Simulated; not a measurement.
The calculation used an electronic-structure code, DFT PBE, scalar-relativistic, plane waves, PAW. Settings: cutoff 420 eV, Γ-centred meshes spaced at most about 0.3 Å⁻¹, and about 0.25 Å⁻¹ or finer for metals (2π included), Gaussian smearing. No spin polarisation.

Temperature and zero-point effects are left out.

Two forms of B3N2 were relaxed alike.

1. Space group P-3m1 (No. 164), trigonal, a = 2.473 Å, c = 12.492 Å. B on a site of symmetry -3m is surrounded by 6 B at 2.47 Å (long against covalent radii, as for large ions); B on a site of symmetry 3m is surrounded by 3 N at 1.43 Å; N is surrounded by 3 B at 1.43 Å.

2. Space group R32 (No. 155), trigonal, a = 3.966 Å, c = 12.457 Å. B is surrounded by 2 N at 1.45 Å and 2 B at 1.90 Å; around N lie 3 B at 1.45 Å.

Question: Which is lower in energy, and by how much?

Answer: Cell 1 is lower, by 26 meV/atom. Cell 1 has space group P-3m1 (No. 164), 13.2 Å³/atom and no gap on its mesh; cell 2 has space group R32 (No. 155), 11.3 Å³/atom and no gap. Counting N atoms around B (those within 1.25 times the shortest such distance or 1.15 times the sum of covalent radii, 1.27 where that leaves under three; a plus sign parts nearer from farther groups; the shortest distance is added where it exceeds 1.18 times the sum of covalent radii; a slash parts the counts of unlike sites), cell 1 has B 3/6+6 from 4.4 Å and cell 2 has B 2. Cell 2 holds B–B units of three or more atoms (shortest 1.90 Å); in cell 1 the shortest B–B distance is 2.47 Å. Both come from invented guesses.

The k mesh leaves some 4 meV/atom of noise in the energy of each metallic cell. No dispersion correction is applied, so the spacing and binding between layers, chains or molecules are poorly described (P-3m1, R32), and this can change margins and order among such cells. In P-3m1, R32 an odd number of electrons in the primitive cell allows no gap without spin; a larger cell or a magnetic state could open one. Cells relaxed within their symmetry can be saddle points.
